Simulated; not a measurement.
Level of theory: DFT PBE, scalar-relativistic, plane waves, PAW. All cells share a 420 eV cutoff and Γ-centred k meshes spaced about 0.3 Å⁻¹ or finer (0.25 for metals, 2π included). No spin polarisation.

Temperature and zero-point effects are left out.

Two forms of Li4SiN2 were relaxed alike.

A.

```yaml
crystal:
  lattice:
    - [1.79921, 1.03877, 6.17685]
    - [-1.79921, 1.03877, 6.17685]
    - [0.00000, -2.07755, 6.17685]
  atoms:
    - { symbol: Li, position: [0.20280, 0.20280, 0.20280] }
    - { symbol: Li, position: [0.40939, 0.40939, 0.40939] }
    - { symbol: Li, position: [0.79721, 0.79721, 0.79721] }
    - { symbol: Li, position: [0.59061, 0.59061, 0.59061] }
    - { symbol: Si, position: [0.00000, 0.00000, 0.00000] }
    - { symbol: N, position: [0.09393, 0.09393, 0.09393] }
    - { symbol: N, position: [0.90607, 0.90607, 0.90607] }
```

B.

```yaml
crystal:
  lattice:
    - [-1.56188, 1.56188, 14.99735]
    - [1.56188, -1.56188, 14.99735]
    - [1.56188, 1.56188, -14.99735]
  atoms:
    - { symbol: Li, position: [0.09034, 0.09034, 0.00000] }
    - { symbol: Li, position: [0.18448, 0.68448, 0.50000] }
    - { symbol: Li, position: [0.65966, 0.15966, 0.50000] }
    - { symbol: Li, position: [0.56552, 0.56552, 0.00000] }
    - { symbol: Li, position: [0.90966, 0.90966, 0.00000] }
    - { symbol: Li, position: [0.31552, 0.81552, 0.50000] }
    - { symbol: Li, position: [0.84034, 0.34034, 0.50000] }
    - { symbol: Li, position: [0.43448, 0.43448, 0.00000] }
    - { symbol: Si, position: [0.00000, 0.00000, 0.00000] }
    - { symbol: Si, position: [0.75000, 0.25000, 0.50000] }
    - { symbol: N, position: [0.21817, 0.21817, 0.00000] }
    - { symbol: N, position: [0.53183, 0.03183, 0.50000] }
    - { symbol: N, position: [0.78183, 0.78183, 0.00000] }
    - { symbol: N, position: [0.96817, 0.46817, 0.50000] }
```

Question: Which would you expect to be lower, and how large is the difference?

Answer: A is lower, by 64 meV/atom. A has space group R-3m (No. 166), 9.9 Å³/atom and a gap of 0.24 eV on its mesh; B has space group I4_1/amd (No. 141), 10.5 Å³/atom and no gap. Counting Li or Si atoms around N (for each partner element, those within 1.25 times its shortest distance or 1.15 times the sum of covalent radii, where it is the nearest in units of that sum or under 1.3), A has N 8 and B has N 4. The denser one is the lower, and pressure would at first widen the difference. In A, around Li on its first site lie 1 N at 2.02 Å, 3 N at 2.19 Å, 3 Li at 2.31 Å and 3 Li at 2.47 Å; around Si lie 2 N at 1.74 Å and 6 Li at 2.51 Å; N has 1 Si at 1.74 Å and 7 Li at 2.02–2.19 Å; 1 more site not described. In B, Li on its first site has 4 Li at 2.33 Å, 2 N at 2.35 Å, 2 Li at 2.60 Å and 1 Si at 2.71 Å; Si has 4 N at 1.83 Å and 2 Li at 2.71 Å; N is surrounded by 2 Si at 1.83 Å, 2 Li at 1.86 Å and 2 Li at 2.35 Å; 1 more site not described. Both come from trial cells of a structure search, whose lowest cell (Cm, 13.1 Å³/atom) lies 132 meV/atom below the lower of the two.

Kohn–Sham gaps at this level usually fall short of measured ones. The zero gap of I4_1/amd may come from the functional, which often closes small gaps, or the cell may be a true semimetal. Trial moments fell under 0.15 μB along the way in I4_1/amd; another start might hold them. Small gaps are read on the mesh alone, and bands can cross between its points. With atoms moved at random, A (by 132 meV/atom) fell into a lower structure. B had no clear such test and can be a saddle point. Some structure types and database cells were kept out of the candidates from the start, so a known form may be missing.

Wall-clock times, where recorded: PBE cell relaxation (3 runs, 7 to 14 atoms), 30 s to 7.6 min each; PBE single point (2 runs, 14 atoms), 41 to 43 s each. They ran on one thread of Intel Xeon 6975P-C (Granite Rapids). Launch command: `dft run input.yaml --threads 1 --pin off --max-ram 2560MiB --backend cpu --events-out ev --progress --plain --runs-dir out`. This isn't a like-for-like benchmark. The hosts were shared, and the program was a development build.
